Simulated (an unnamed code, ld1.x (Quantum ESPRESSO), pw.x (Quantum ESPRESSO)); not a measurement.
From atom to crystal: TM potential for Re (Z = 75)

- Element: rhenium
- Generator: ld1.x (Quantum ESPRESSO) 7.5
- Type: norm-conserving Troullier–Martins (Kleinman–Bylander form)
- Functional: PBE
- Relativity: scalar-relativistic
- Frozen core: [Xe] 4f14
- Valence charge: 7
- Reference configuration: 5d5 6s2 6p0
- Partial waves: 6s (bound): rc 2.50 bohr; 5d (bound): rc 2.55 bohr; 6p (bound, empty): rc 3.90 bohr
- Local potential: the p channel
- Core correction: none

Atomic tests: cutoffs needed: 30 Ry and 35 Ry (the cutoffs (Ry, on a coarse ladder) from which the occupation-weighted sum of valence levels, in a spherical-Bessel basis at the reference potential, stays within 10 and 1 mRy of its value at 400 Ry); ghost test: no extra level below or beside the all-electron valence levels (s, d, p, f tested) (spherical-Bessel basis up to 400 Ry, 20 bohr box); configuration tests: 1 of 7 tests not solved or not reliable.

Crystal test: diamond Re in pw.x 7.5, no spin, 8³ k-points, Fermi–Dirac smearing 0.01 Ry, cutoffs 45/180 Ry. The reference is all-electron LAPW (unnamed code) with the same functional, mesh and smearing; V0 and B0 come from Birch–Murnaghan fits to the pressures at five volumes. Errors are pseudo minus all-electron; Δ is the rms difference of the E(V) curves that follow from these fits, minima aligned, over ±6 % about the mean V0. Mesh and smearing are coarse, so the numbers serve the comparison and aren't converged zero-temperature values; the lattice is a test structure that the element need not adopt.

All-electron: a0 = 5.652 Å (V0 = 22.57 Å³/atom), B0 = 176.6 GPa.

Problem. How far does the potential miss the all-electron equation of state?

Solution. mean pressure error (GPa): +18.41. The pressure does not cross zero within the volumes sampled, so no fit is given. The largest radius (3.90 bohr) exceeds half the bond length (2.31 bohr), so the spheres overlap, which is one possible source of error among others. This is a poor potential for the solid. Atomic configuration tests: 1 of 7 tests not solved or not reliable.

```csv
V (Å³/atom),P all-electron (GPa),P pseudo (GPa)
21.456,9.93,32.40
22.020,4.57,24.72
22.585,-0.13,18.01
23.150,-4.26,12.14
23.714,-7.88,7.01
```

Problem. At the middle volume, how do free energy and pressure move when the wave cutoff is lowered (ecutrho kept at four times it)?

Solution.

| cutoff (Ry) | shift of F (meV/atom) | shift of P (GPa) |
| --- | --- | --- |
| 20 | +1943.2 | -59.67 |
| 27 | +130.3 | -7.40 |
| 36 | +1.9 | +0.05 |

The run at the middle volume (29 k-points, 7 iterations) took about 9.3 s on one core of a shared host (Neoverse-V1, 32 threads, 247 GiB, load 20).
